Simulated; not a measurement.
Method: DFT PBE, scalar-relativistic, plane waves, PAW. The screen uses 420 eV, coarse Γ-centred meshes (up to 0.6 Å⁻¹ on the start cell), Gaussian smearing of 0.15 eV, tolerances of 0.08 eV/Å and 0.8 GPa and 16 steps at most, with the symmetry of each start kept. Magnetic atoms start with parallel moments. Energies are free energies per atom, good to about 0.1 eV/atom between metallic cells, end volumes are rough, and groups of ends are read at 0.1 Å.

Two unrelaxed guesses for Ti3BiO3:

A.

```
Ti Bi O
1.0
     3.10000    0.00000    0.00000
     0.00000    3.10000    0.00000
     0.00000    0.00000    9.70000
Ti Bi O
3 1 3
Direct
  0.00000 0.00000 0.50000
  0.50000 0.50000 0.72000
  0.50000 0.50000 0.28000
  0.00000 0.00000 0.00000
  0.00000 0.00000 0.70500
  0.00000 0.00000 0.29500
  0.50000 0.50000 0.50000
```

B.

```
Ti Bi O
1.0
     3.51328    0.00000    0.00000
     0.00000    3.51328    0.00000
     0.00000    0.00000    8.24174
Ti Bi O
3 1 3
Direct
  0.00000 0.00000 0.24143
  0.00000 0.00000 0.75857
  0.50000 0.50000 0.00000
  0.00000 0.00000 0.50000
  0.50000 0.50000 0.71164
  0.50000 0.50000 0.28836
  0.50000 0.50000 0.50000
```

**Question.** Does the order of the two change on relaxation?

**Answer.** As given, A is lower by 2.36 eV/atom. Relaxed, A is lower by 0.42 eV/atom, so the order holds. A goes from P4/mmm at 13.3 Å³/atom to P4/mmm at 12.9 Å³/atom and gains 0.07 eV/atom. B goes from P4/mmm at 14.5 Å³/atom to P4/mmm at 14.2 Å³/atom and gains 2.01 eV/atom. The closest pair in A goes from Ti–O at 1.99 Å to Ti–O at 2.06 Å. The closest pair in B goes from O–O at 1.74 Å to Ti–O at 2.03 Å. At the end: counting O atoms around Bi and Ti (those within 1.25 times the shortest such distance or 1.15 times the sum of covalent radii; a plus sign parts nearer from farther groups; the shortest distance is added where it is long for a bond; a slash parts the counts of unlike sites), A has Ti 4+1/6, Bi 2 from 3.0 Å and B has Ti 2/4, Bi 4.

These runs have no spin–orbit coupling, which can matter for Bi. The starting moments died out in these cells; another start or a finer mesh might hold them.

Timing: of two of the runs behind this (PBE cell relaxation; inputs of 7 atoms), the shorter took 57 s of wall time and the longer 81 s, on one thread of Intel Xeon 6975P-C (Granite Rapids). Launch command: `dft run input.yaml --threads 1 --pin off --max-ram 2560MiB --backend cpu --events-out ev --progress --plain --runs-dir out`. The hosts were shared, so the times are rough. The program was a development build.
